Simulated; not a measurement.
Method: DFT PBE, scalar-relativistic, plane waves, PAW. Cutoff 420 eV, Γ-centred meshes of about 0.25 Å⁻¹ or finer for metals and 0.3 Å⁻¹ for insulators (2π included), Gaussian smearing. No spin polarisation.

These are static total energies at zero pressure.

Two forms of La2ZrO4 were relaxed alike.

A.

Space group Cmce (No. 64). a = 5.586 Å, b = 13.206 Å, c = 5.949 Å, α = 90.00°, β = 90.00°, γ = 90.00°
```tsv
atom	site	symmetry	x	y	z
La	8f	m..	0.5000	0.8406	0.0047
Zr	4a	2/m..	0.5000	0.0000	0.5000
O	8e	.2.	0.2500	0.9621	0.7500
O	8f	m..	0.5000	0.8420	0.4159
```

B.

Space group I4/mmm (No. 139). a = 4.159 Å, b = 4.159 Å, c = 12.760 Å, α = 90.00°, β = 90.00°, γ = 90.00°
```json
{"atom": "La", "site": "4e", "symmetry": "4mm", "x": "0.5000", "y": "0.5000", "z": "0.1522"}
{"atom": "Zr", "site": "2a", "symmetry": "4/mmm", "x": "0.0000", "y": "0.0000", "z": "0.0000"}
{"atom": "O", "site": "4e", "symmetry": "4mm", "x": "0.5000", "y": "0.5000", "z": "0.3306"}
{"atom": "O", "site": "4c", "symmetry": "mmm.", "x": "0.0000", "y": "0.5000", "z": "0.0000"}
```

Problem. Which form is favoured at zero pressure, and by what margin per atom?

Solution. A is lower, by 49 meV/atom. A has space group Cmce (No. 64), 15.7 Å³/atom and no gap on its mesh; B has space group I4/mmm (No. 139), 15.8 Å³/atom and no gap. Counting O atoms around La and Zr (those within 1.25 times the shortest such distance or 1.15 times the sum of covalent radii; a plus sign parts nearer from farther groups), A has La 6, Zr 6 and B has La 1+8, Zr 6. Both come from trial cells of a structure search, whose lowest cell (Pbam, 15.3 Å³/atom) lies 75 meV/atom below the lower of the two.

Trial moments fell under 0.15 μB along the way in Cmce and I4/mmm; another start might hold them. Cells relaxed within their symmetry can be saddle points. Some types were kept out of the candidates beforehand, so the set may lack a known form.

Wall-clock times with 7 to 14 atoms in the input, where recorded: PBE single point (2 runs), 36 s to 1.9 min each; PBE cell relaxation (3 runs), 4.2 to 13 min each. They ran on one thread of Arm Neoverse V2. Launch command: `dft run input.yaml --threads 1 --pin off --max-ram 2560MiB --backend cpu --events-out ev --progress --plain --runs-dir out`. Each time covers all that its run computed. The hosts were shared, so the times are rough. The program was a development build.
